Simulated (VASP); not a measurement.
# KCl, equation of state: which settings are enough?

KCl, Pm-3m (no. 221), 2 atoms in the cell. RPBE; PAW potentials K_sv, Cl (PBE set). VASP 6.6.1.

Wanted: equilibrium volume within 0.2 %; bulk modulus within 1 %.

What the run is for: equation of state.

Caution: some rows' minima lie outside the volumes run, so their values are extrapolated.

The series start from Plane-wave cutoff (eV): 340; k-point mesh: 6 × 6 × 6; Volumes: 5 from 0.92 to 1.08; Precision mode (PREC): Accurate; Electronic threshold (eV): 1e-6; Aspherical gradient terms in the spheres (LASPH): yes; Start of each volume: each volume from scratch. Each series keeps the choices made before it, and each single choice may use up half of a tolerance. Times cover all steps of a run.

## Plane-wave cutoff (eV)

| Plane-wave cutoff (eV) | Equilibrium volume (Å³/atom) | Bulk modulus (GPa) | Time (s) |
|---|---|---|---|
| 210 | 31.49 | 17.96 | 12 |
| 260 | 30.88 | 20.25 | 13 |
| 300 | 31.35 | 14.11 | 14 |
| 340 | 31.37 | 14.09 | 15 |
| 390 | 31.36 | 14.07 | 23 |
| 460 | 31.39 | 13.92 | 28 |
| 550 | 31.37 | 14.19 | 35 |
| 690 (reference) | 31.36 | 14.19 | 37 |

Chosen: 550, the loosest value from which every tighter one stays within half of the tolerance.

## k-point mesh

| k-point mesh | Equilibrium volume (Å³/atom) | Bulk modulus (GPa) | Time (s) |
|---|---|---|---|
| 2 × 2 × 2 | 33.26 | 12.86 | 14 |
| 3 × 3 × 3 | 31.57 | 14 | 16 |
| 4 × 4 × 4 | 31.38 | 14.34 | 22 |
| 5 × 5 × 5 | 31.37 | 14.19 | 22 |
| 6 × 6 × 6 | 31.37 | 14.19 | 35 |
| 7 × 7 × 7 | 31.37 | 14.14 | 32 |
| 9 × 9 × 9 (reference) | 31.37 | 14.2 | 49 |

Chosen: 5 × 5 × 5.

## Volumes

| Volumes | Equilibrium volume (Å³/atom) | Bulk modulus (GPa) | Time (s) |
|---|---|---|---|
| 5 from 0.88 to 1.12 | 31.37 | 14.19 | 21 |
| 5 from 0.92 to 1.08 | 31.37 | 14.19 | 22 |
| 7 from 0.91 to 1.09 (reference) | 31.38 | 14.18 | 30 |

Chosen: 5 from 0.88 to 1.12.

## Precision mode (PREC)

| Precision mode (PREC) | Equilibrium volume (Å³/atom) | Bulk modulus (GPa) | Time (s) |
|---|---|---|---|
| SingleN | 31.45 | 13.64 | 11 |
| Normal | 31.37 | 14.19 | 13 |
| Accurate (reference) | 31.37 | 14.19 | 21 |

Chosen: Normal.

## Electronic threshold (eV)

| Electronic threshold (eV) | Equilibrium volume (Å³/atom) | Bulk modulus (GPa) | Time (s) |
|---|---|---|---|
| 0.001 | 31.37 | 14.2 | 9.9 |
| 0.0001 | 31.37 | 14.19 | 11 |
| 1e-5 | 31.37 | 14.19 | 12 |
| 1e-6 | 31.37 | 14.19 | 13 |
| 1e-7 (reference) | 31.37 | 14.19 | 13 |

Chosen: 0.001.

## Aspherical gradient terms in the spheres (LASPH)

| Aspherical gradient terms in the spheres (LASPH) | Equilibrium volume (Å³/atom) | Bulk modulus (GPa) | Time (s) |
|---|---|---|---|
| yes | 31.37 | 14.2 | 9.9 |
| no | 31.37 | 14.2 | 7.3 |

Chosen: yes; no other choice that stays within half of the tolerance saves 30 % of the time.

## Start of each volume

| Start of each volume | Equilibrium volume (Å³/atom) | Bulk modulus (GPa) | Time (s) |
|---|---|---|---|
| each volume from scratch | 31.37 | 14.2 | 9.9 |
| orbitals of the volume before (WAVECAR) | 31.38 | 13.99 | 8.2 |

Chosen: each volume from scratch.

## All choices together

| Input | Equilibrium volume (Å³/atom) | Bulk modulus (GPa) | Time (s) |
|---|---|---|---|
| the program's defaults (naive) | 30.81 | 22.82 | 4.1 |
| chosen settings | 31.37 | 14.2 | 9.9 |
| reference settings throughout | 31.36 | 14.21 | 94 |

The tolerance is met.

## The input

INCAR:
```
SYSTEM = KCl
GGA      = RP             ! functional
ISMEAR   = 0              ! smearing method
SIGMA    = 0.03           ! smearing width, eV
LWAVE    = .FALSE.        ! write WAVECAR
LCHARG   = .FALSE.        ! write CHGCAR
ISIF     = 2              ! what is computed and relaxed
NSW      = 0              ! ionic steps
PREC     = Normal         ! precision mode
LASPH    = .TRUE.         ! aspherical terms in the spheres
LREAL    = .FALSE.        ! projectors in reciprocal space
ALGO     = Normal         ! electronic algorithm
EDIFF    = 0.001          ! SCF threshold, eV
NELM     = 120            ! most SCF steps
GGA_COMPAT= .FALSE.      
ENCUT    = 550            ! plane-wave cutoff, eV
EFERMI   = MIDGAP        
```

KPOINTS:
```
Automatic mesh
0
Gamma
  5 5 5
  0 0 0
```

POSCAR.step1:
```
KCl
1.0
    3.6790399899      0.0000000000      0.0000000000
    0.0000000000      3.6790399899      0.0000000000
    0.0000000000      0.0000000000      3.6790399899
K Cl
1 1
Direct
    0.0000000000      0.0000000000      0.0000000000
    0.5000000000      0.5000000000      0.5000000000
```

POSCAR.step2:
```
KCl
1.0
    3.7608230702      0.0000000000      0.0000000000
    0.0000000000      3.7608230702      0.0000000000
    0.0000000000      0.0000000000      3.7608230702
K Cl
1 1
Direct
    0.0000000000      0.0000000000      0.0000000000
    0.5000000000      0.5000000000      0.5000000000
```

POSCAR.step3:
```
KCl
1.0
    3.8391960000      0.0000000000      0.0000000000
    0.0000000000      3.8391960000      0.0000000000
    0.0000000000      0.0000000000      3.8391960000
K Cl
1 1
Direct
    0.0000000000      0.0000000000      0.0000000000
    0.5000000000      0.5000000000      0.5000000000
```

POSCAR.step4:
```
KCl
1.0
    3.9144934694      0.0000000000      0.0000000000
    0.0000000000      3.9144934694      0.0000000000
    0.0000000000      0.0000000000      3.9144934694
K Cl
1 1
Direct
    0.0000000000      0.0000000000      0.0000000000
    0.5000000000      0.5000000000      0.5000000000
```

POSCAR.step5:
```
KCl
1.0
    3.9870005172      0.0000000000      0.0000000000
    0.0000000000      3.9870005172      0.0000000000
    0.0000000000      0.0000000000      3.9870005172
K Cl
1 1
Direct
    0.0000000000      0.0000000000      0.0000000000
    0.5000000000      0.5000000000      0.5000000000
```

Commands (each step's output is kept before the next begins):
```
cat potpaw_PBE.64/K_sv/POTCAR potpaw_PBE.64/Cl/POTCAR > POTCAR
cp POSCAR.step1 POSCAR
mpirun -np 1 vasp_std > vasp.out
cp POSCAR.step2 POSCAR
mpirun -np 1 vasp_std > vasp.out
cp POSCAR.step3 POSCAR
mpirun -np 1 vasp_std > vasp.out
cp POSCAR.step4 POSCAR
mpirun -np 1 vasp_std > vasp.out
cp POSCAR.step5 POSCAR
mpirun -np 1 vasp_std > vasp.out
```

Limits: this is another structure than the stable one of the compound.

The chosen input took VASP 6.6.1 9.9 s on 1 core (Intel Xeon 6975P-C (Granite Rapids)), a shared host.

## An input that fails: cutoff far too low, on coarse grids (PREC = Low)

It runs to its end, but against the unchanged starting input it is off by 12 % in the equilibrium volume, 753 % in the bulk modulus.

Changes against the starting input:
```
(all steps)
- PREC = Accurate
- NELM = 120
- ENCUT = 340
+ PREC = Low
+ NELM = 70
+ ENCUT = 160
```
